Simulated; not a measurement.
Structure: an ordered 8-atom cell of Al4Sb3P on the zincblende lattice (R3m), at its r2SCAN minimum. The symmetry is R3m (No. 160, trigonal); conventional cell a = 4.246 Å, c = 41.658 Å, 27.10 Å³ an atom. P is surrounded by 4 Al at 2.38–2.54 Å; Sb is surrounded by 4 Al at 2.63–2.67 Å; Sb is surrounded by 4 Al at 2.63–2.66 Å; Al is surrounded by 3 P at 2.54 Å and 1 Sb at 2.67 Å; Al is surrounded by 4 Sb at 2.63–2.66 Å; Al is surrounded by 1 P at 2.38 Å and 3 Sb at 2.63 Å.

```cif
data_structure
_symmetry_space_group_name_H-M 'R3m:H'
_symmetry_Int_Tables_number 160
_cell_length_a 4.2459
_cell_length_b 4.2459
_cell_length_c 41.6579
_cell_angle_alpha 90.000
_cell_angle_beta 90.000
_cell_angle_gamma 120.000
_cell_volume 650.38
loop_
_atom_site_label
_atom_site_type_symbol
_atom_site_symmetry_multiplicity
_atom_site_Wyckoff_symbol
_atom_site_fract_x
_atom_site_fract_y
_atom_site_fract_z
_atom_site_occupancy
P1 P 3 a 0.66667 0.33333 0.33327 1
Sb1 Sb 3 a 0.00000 0.00000 0.25363 1
Sb2 Sb 3 a 0.33333 0.66667 0.16686 1
Sb3 Sb 3 a 0.66667 0.33333 0.08011 1
Al1 Al 3 a 0.00000 0.00000 0.31763 1
Al2 Al 3 a 0.33333 0.66667 0.23080 1
Al3 Al 3 a 0.66667 0.33333 0.14401 1
Al4 Al 3 a 0.00000 0.00000 0.05702 1
```

4 runs of a plane-wave code on this cell differ in the functional (and in the settings that go with it). Levels are in eV from each run's valence top; v1 is the last filled band, c1 the first empty one.

Run A, mean stress -0.2 GPa (compression positive):
```
point     v5     v3     v1    c1    c2    c3
    Γ  -0.46  -0.40   0.00  1.62  3.24  3.54
    T  -0.75  -0.33  -0.09  1.83  3.23  3.66
   H₂  -3.58  -2.31  -2.01  3.21  3.27  4.01
    L  -2.23  -2.10  -1.29  2.19  2.79  3.35
   S₀  -3.56  -2.31  -1.97  3.09  3.57  3.63
    F  -2.68  -1.81  -1.12  2.06  2.45  2.74
```

Run B, mean stress -0.1 GPa (compression positive):
```
point     v5     v3     v1    c1    c2    c3
    Γ  -0.45  -0.42   0.00  0.98  2.58  2.88
    T  -0.73  -0.32  -0.08  1.17  2.57  2.99
   H₂  -3.49  -2.28  -1.98  2.55  2.61  3.33
    L  -2.20  -2.07  -1.27  1.53  2.14  2.68
   S₀  -3.48  -2.27  -1.95  2.44  2.91  2.97
    F  -2.65  -1.77  -1.10  1.41  1.80  2.09
```

Run C, mean stress +1.2 GPa (compression positive):
```
point     v5     v3     v1    c1    c2    c3
    Γ  -0.42  -0.41   0.00  0.34  1.84  2.08
    T  -0.68  -0.30  -0.08  0.55  1.86  2.22
   H₂  -3.23  -2.13  -1.85  1.92  1.98  2.67
    L  -2.07  -1.97  -1.17  0.94  1.55  2.01
   S₀  -3.22  -2.12  -1.81  1.81  2.26  2.32
    F  -2.44  -1.63  -1.01  0.83  1.19  1.45
```

Run D, mean stress 0.0 GPa (compression positive):
```
point     v5     v3     v1    c1    c2    c3
    Γ  -0.43  -0.43   0.00  0.71  2.30  2.58
    T  -0.71  -0.31  -0.08  0.89  2.29  2.69
   H₂  -3.34  -2.21  -1.93  2.23  2.29  2.99
    L  -2.12  -2.02  -1.22  1.20  1.84  2.37
   S₀  -3.33  -2.21  -1.90  2.12  2.57  2.64
    F  -2.55  -1.71  -1.06  1.09  1.50  1.81
```

**Question.** Match the runs to PBE, r2SCAN, HSE06, PBE0.

**Answer.** A is PBE0, B is HSE06, C is PBE, D is r2SCAN. In order of the gap: PBE 0.34, r2SCAN 0.71, HSE06 0.98, PBE0 1.62 eV.

Spin-unpolarised throughout. Whether this structure exists isn't addressed.

Spin-orbit coupling is left out, which matters wherever the heavy atoms make up the band edges.

The program warns that its thresholds are loose for a hybrid's stress.

Wall time of the runs with 8 atoms in the input: PBE band structure, 21 s; r2SCAN single point, 27 s; PBE relaxation, 49 s; r2SCAN relaxation, 59 s; PBE0 single point, 3.3 min; HSE06 single point, 3.3 min. They ran on 4 threads of Arm Neoverse V2. Launch command: `dft run input.yaml --threads 4 --pin off --max-ram 6451MiB --backend cpu --events-out ev --progress --plain --runs-dir out`. Each time covers all that its run computed. The hosts were shared with other jobs. The program was a development build.
